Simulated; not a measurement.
# Mg started on a B site in zincblende BN, 64 atoms, charge −1

All numbers come from an electronic-structure code (PAW, plane waves, no spin–orbit coupling) at the single k point (¼, ¼, ¼) without its symmetry partners. The atoms were relaxed with PBEsol in a fixed cell; other functionals are single points on those atoms unless said otherwise. The valence top and gap of the host come from its small cell on a dense mesh, with the band extrema sought between the mesh points, lined up by the mean potential, PBEsol gap 4.30 eV, HSE06 gap 5.80 eV. The charge correction uses an assumed dielectric constant of 7.1.

Cell: a = 7.212 Å, b = 7.212 Å, c = 7.212 Å, α = 90.00°, β = 90.00°, γ = 90.00°.

Nearest atoms after relaxation, from the placed atom (for vacancies from the middle of the vacant sites): N at 1.81 Å, N at 1.81 Å, N at 1.81 Å, N at 1.82 Å, B at 2.58 Å, B at 2.58 Å, B at 2.58 Å, B at 2.58 Å.

Chemical potentials μ are those of reference phases of the elements at zero temperature by the same functional (the usual solids, diamond for C, grey Sn, and the molecules H2, N2, O2, F2, Cl2, Br2 and S8).

```csv
functional,E(defect) − E(host) − Σ nμ + q·E_VBM (eV),monopole (eV),alignment (eV),formation energy at E_F = VBM (eV),moment (μB),"wall time, shared host"
PBEsol,7.30,0.40,-0.12,7.58,0 (no spin),19 s on 8 threads of Neoverse-V1 (relaxation)
HSE06,8.07,0.40,-0.12,8.35,0 (no spin),55 s on 8 threads of Neoverse-V1
```

(1) How does the monopole term follow by hand for this cubic cell?

HSE06 one-electron levels near the gap (the ten most localised at most), from the host's valence top, not corrected for the charge's images:

| level (eV) | spin | filling | atoms sharing it | element of the atom with most weight |
| --- | --- | --- | --- | --- |
| 0.15 | both | 2.00 | 11.6 | N |
| 0.15 | both | 2.00 | 11.6 | N |

All elements are taken at their own reference at once; growth conditions shift these energies, within the limits that competing phases set.

One k point and a cell of this size can leave errors of several tenths of an eV in such numbers.

Results:

(1) q²·α·e²/(4πε₀)/(2εL) with the Madelung constant α = 2.837 and e²/4πε₀ = 14.40 eV·Å: 1 × 2.837 × 14.40 / (2 × 7.1 × 7.212) = 0.40 eV.
